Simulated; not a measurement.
The calculation used DFT PBE, scalar-relativistic, plane waves, PAW. Several structures of CoSb₂O₄ were relaxed, and the powder pattern of one of them was computed from 10° to 70° in 2θ (λ = 1.5406 Å; lines under 1 % are left out).

Cu Kα1 powder pattern (kinematic, no thermal factors).
2θ (°) (relative intensity): 15.56 (21), 22.07 (50), 26.10 (17), 30.53 (6), 31.42 (38), 34.44 (100), 35.24 (3), 41.28 (21), 44.38 (4), 45.03 (31), 50.69 (12), 52.78 (10), 53.69 (4), 57.89 (42), 58.43 (2), 58.74 (7), 63.54 (21), 65.07 (1), 65.57 (9), 65.86 (1)

Problem. Which structure gives it?
A. Space group P-42m (No. 111), tetragonal, a = 5.690 Å, c = 3.412 Å. Around Sb lie 4 O at 2.20 Å; Co has 4 O at 1.97 Å; around O lie 1 Co at 1.97 Å and 2 Sb at 2.20 Å.
B. Space group Fmmm (No. 69), orthorhombic, a = 6.032 Å, b = 6.761 Å, c = 10.638 Å. Around Sb lie 4 O at 2.18 Å and 2 Sb at 3.02 Å; Co is surrounded by 4 O at 1.84 Å; O has 1 Co at 1.84 Å and 2 Sb at 2.18 Å.
C. Space group P4/mmm (No. 123), tetragonal, a = 5.523 Å, c = 3.102 Å. Sb is surrounded by 8 O at 2.50 Å; Co has 4 O at 1.86 Å; O is surrounded by 1 Co at 1.86 Å and 4 Sb at 2.50 Å.

Solution. A. Its strongest line, at 2θ = 34.44°, has d = λ/(2 sin θ) = 2.602 Å and is the (1 1 1) reflection of the conventional P-42m cell with a = 5.690 Å, c = 3.412 Å. The others have their strongest lines at 31.3° (B); 37.0° (C).

The cells needn't be stable.
